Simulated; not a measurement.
All numbers below come from DFT PBE, scalar-relativistic, plane waves, PAW. All cells share a 420 eV cutoff and Γ-centred k meshes spaced about 0.3 Å⁻¹ or finer (0.25 for metals, 2π included). No spin polarisation.

These are static total energies at zero pressure.

Compare these two cells of Rb₃Li₂LaSi₂, each relaxed at this level.

A.

```yaml
crystal:
  lattice:
    - [6.49744, -2.82581, 0.00000]
    - [6.49744, 2.82581, 0.00000]
    - [-2.54554, 0.00000, 10.44113]
  atoms:
    - { symbol: Rb, position: [0.00000, 0.00000, 0.00000] }
    - { symbol: Rb, position: [0.32606, 0.32606, 0.21012] }
    - { symbol: Rb, position: [0.67394, 0.67394, 0.78988] }
    - { symbol: Li, position: [0.00000, 0.50000, 0.50000] }
    - { symbol: Li, position: [0.50000, 0.00000, 0.50000] }
    - { symbol: La, position: [0.00000, 0.00000, 0.50000] }
    - { symbol: Si, position: [0.57776, 0.57776, 0.45748] }
    - { symbol: Si, position: [0.42224, 0.42224, 0.54252] }
```

B.

```yaml
crystal:
  lattice:
    - [7.45712, 0.00000, 0.00000]
    - [0.00000, 3.98716, 0.00000]
    - [-2.49227, 0.00000, 10.52106]
  atoms:
    - { symbol: Rb, position: [0.69348, 0.00000, 0.15607] }
    - { symbol: Rb, position: [0.82442, 0.50000, 0.84347] }
    - { symbol: Rb, position: [0.25855, 0.00000, 0.70983] }
    - { symbol: Li, position: [0.60436, 0.00000, 0.50278] }
    - { symbol: Li, position: [0.87091, 0.50000, 0.46198] }
    - { symbol: La, position: [0.25657, 0.50000, 0.26968] }
    - { symbol: Si, position: [0.18183, 0.00000, 0.06332] }
    - { symbol: Si, position: [0.30989, 0.50000, 0.99287] }
```

Question: Which is lower in energy, and by how much?

Answer: A is lower, by 18 meV/atom. A has space group C2/m (No. 12), 47.9 Å³/atom and no gap on its mesh; B has space group Pm (No. 6), 39.1 Å³/atom and no gap. Counting La, Li or Rb atoms around Si (for each partner element, those within 1.25 times its shortest distance or 1.15 times the sum of covalent radii, where it is the nearest in units of that sum or under 1.3; a plus sign parts groups by distance over the sum of covalent radii; a slash parts the counts of unlike sites), A has Si 6 and B has Si 2+5/6+1. A holds Si–Si pairs (shortest 2.41 Å); B holds Si–Si chains (shortest 2.41 Å). The lower one is the more open, so pressure narrows the difference. Even the lower one lies +0.08 eV/atom against the reference forms of the elements (uncorrected), so neither is stable at this level. In A, Rb on a site of symmetry 2/m is surrounded by 6 Rb at 4.30–4.54 Å; Li has 2 Si at 2.59 Å, 2 Li at 2.83 Å, 2 La at 3.54 Å and 2 Rb at 3.76 Å; La has 4 Si at 3.07 Å, 4 Li at 3.54 Å and 4 Rb at 4.41 Å; around Si lie 1 Si at 2.41 Å, 2 Li at 2.59 Å, 2 La at 3.07 Å and 2 Rb at 3.49–3.69 Å; 1 more site not described. In B, around Rb on its first site lie 3 Si at 3.60–3.71 Å, 3 Li at 3.83–3.96 Å, 2 Rb at 3.99 Å, 1 Si at 3.99 Å, 2 Rb at 4.23 Å, 2 La at 4.24 Å and 2 La at 4.55 Å; around Li on its first site lie 2 Li at 2.92 Å, 2 La at 3.75 Å, 4 Rb at 3.78–4.18 Å and 2 Li at 3.99 Å; around La lie 3 Si at 2.95–3.11 Å, 3 Li at 3.75–3.92 Å, 2 La at 3.99 Å, 2 Rb at 4.24 Å, 2 Rb at 4.55 Å and 1 Li at 4.57 Å; Si on its first site is surrounded by 2 Si at 2.41 Å, 2 La at 2.95 Å, 3 Rb at 3.71–3.72 Å, 2 Si at 3.99 Å and 2 Rb at 3.99 Å; 4 more sites not described. Both come from trial cells of a structure search, whose lowest cell (P1, 44.8 Å³/atom) lies 192 meV/atom below the lower of the two.

For metals, differences of a few meV/atom aren't resolved. With atoms moved at random, A (by 192 meV/atom) fell into a lower structure and B came back. Some candidate types were left out of the draw beforehand, so a known form may be missing.

Wall-clock times, where recorded: PBE cell relaxation (3 runs, 8 atoms), 6.7 to 7.3 min each on one thread; PBE phonon run, 11 min on 3 threads. They ran on Intel Xeon at 2.7 GHz. Launch command of the longest: `dft run input.yaml --threads 3 --pin off --max-ram 7680MiB --backend cpu --events-out ev --progress --plain --runs-dir out`. Each time covers all that its run computed. The hosts were shared, and the program was a development build.
